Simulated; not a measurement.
Computed with DFT PBE, scalar-relativistic, plane waves, PAW, and for the lanthanide a 4f-in-core norm-conserving potential. Several structures of DyI3 from a search were relaxed, and the powder pattern of one of them was computed from 10° to 70° in 2θ (λ = 1.5406 Å).

Cu Kα1 powder pattern (kinematic, no thermal factors).
| 2θ (°) | relative intensity |
| --- | --- |
| 14.68 | 50 |
| 14.68 | 100 |
| 20.82 | 1 |
| 25.57 | 32 |
| 29.61 | 33 |
| 29.61 | 67 |
| 33.20 | 28 |
| 33.20 | 28 |
| 33.20 | 28 |
| 42.37 | 50 |
| 42.37 | 25 |
| 45.07 | 3 |
| 45.07 | 24 |
| 45.08 | 12 |
| 45.08 | 6 |
| 50.14 | 5 |
| 50.14 | 9 |
| 52.54 | 27 |
| 54.85 | 7 |
| 54.86 | 7 |
| 54.86 | 7 |
| 61.46 | 4 |
| 61.47 | 8 |
| 63.57 | 4 |
| 63.57 | 4 |
| 63.58 | 9 |
| 63.58 | 4 |
| 63.58 | 4 |
| 67.68 | 4 |
| 67.69 | 2 |
| 69.69 | 11 |
| 69.69 | 11 |
| 69.69 | 11 |

Question: Which structure gives it?
A.

```
Dy I
1.0
     8.52615    0.00000    0.00000
     0.00000    8.52615    0.00000
     0.00000    0.00000    6.02986
Dy I
2 6
Direct
  0.00000 0.50000 0.00086
  0.50000 0.00000 0.99914
  0.75000 0.75000 0.00000
  0.25000 0.25000 0.00000
  0.75000 0.25000 0.00000
  0.25000 0.75000 0.00000
  0.00000 0.50000 0.50053
  0.50000 0.00000 0.49947
```

B.

```
Dy I
1.0
     8.02714    0.00000    0.00000
    -4.01357    6.95170    0.00000
     0.00000    0.00000    3.98674
Dy I
1 3
Direct
  0.00000 0.00000 0.00000
  0.00000 0.28819 0.50000
  0.71181 0.71181 0.50000
  0.28819 0.00000 0.50000
```

C.

```
Dy I
1.0
    -2.18189    3.02429    7.39802
     2.18189   -3.02429    7.39802
     2.18189    3.02429   -7.39802
Dy I
1 3
Direct
  0.50000 0.50000 0.00000
  0.35662 0.85662 0.50000
  0.64338 0.14338 0.50000
  0.00000 0.50000 0.50000
```

Answer: A. Its strongest line, at 2θ = 14.68°, has d = λ/(2 sin θ) = 6.029 Å and is the (1 1 0) reflection of the conventional P4/nmm cell with a = 8.526 Å, c = 6.030 Å. The others have their strongest lines at 12.7° (P-62m); 27.3° (Immm). In energy it lies 97 meV/atom above the lowest of those shown.

These are computed cells and needn't be stable.

The lanthanide is trivalent by construction, without f bands, f moments or other valences.

Timing: 3 of the runs behind this (PBE cell relaxation; inputs of 4 to 8 atoms) took 2.7 to 12 min of wall time each, on one thread of Arm Neoverse V2. Launch command: `dft run input.yaml --threads 1 --pin off --max-ram 2816MiB --backend cpu --events-out ev --progress --plain --runs-dir out`. The hosts were shared, so the times are rough. The program was a development build.
